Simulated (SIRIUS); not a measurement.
# GaF under changes of volume

One of the cells (16.654 Å³/atom); the others are scaled copies at fixed shape and fractional positions:

```xyz
2
Lattice="2.9068 0.0000 0.0000 0.0000 2.9068 0.0000 0.0000 0.0000 3.9421" Properties=species:S:1:pos:R:3 pbc="T T T"
Ga    0.0000    0.0000    0.0000
F     1.4534    1.4534    1.9710
```

The cell was built by a generator and needn't be a form met in nature.

```yaml
Program: SIRIUS 7.10.0
Functional: PBE
Potentials_or_basis: PseudoDojo 0.4.1 PBE standard (scalar relativistic)
Cutoff: 1152 eV
Density_cutoff: 4606 eV
k_mesh: 9 × 9 × 7
Occupations: fermi-dirac, width 0.05 eV
Spin: no spin polarisation
```

| volume (Å³/atom) | energy over the lowest point (meV/atom) | pressure (GPa) | gap on the mesh (eV) |
| --- | --- | --- | --- |
| 15.348 | 0.00 | -1.7 | 0.12 |
| 15.674 | 4.13 | -2.5 | 0.18 |
| 16.001 | 9.83 | -3.2 | 0.25 |
| 16.654 | 25.26 | -4.4 | 0.39 |
| 16.981 | ? | ? | ? |
| 17.307 | 45.06 | -5.3 | 0.54 |

What does the run at 16.981 Å³/atom give?

Energy over the lowest point 34.68 meV/atom; pressure -4.9 GPa; gap on the mesh 0.46 eV.

Worked out: A Birch-Murnaghan fit of order 3 (a polynomial in V^(-2/3)) to the other rows has no minimum within the range. It gives 34.69 meV/atom at 16.981 Å³/atom, against the run's 34.68, and -dE/dV = -4.9 GPa, against -4.9. A straight line through the other rows of the gap, of slope 3.51 eV per unit of ln V, gives 0.47 eV, against the run's 0.46.

Energies are extrapolated to zero smearing.

Caveats: an odd mesh through Γ misses points on the zone boundary, where band edges often lie. Spin-orbit coupling on Ga is left out.

Timing: 6 timed runs behind this (PBE single point; inputs of 2 atoms) took 59 to 65 s of wall time each (median 62 s), on one thread of Arm Neoverse V1. The hosts were shared with other jobs, which can slow a run.
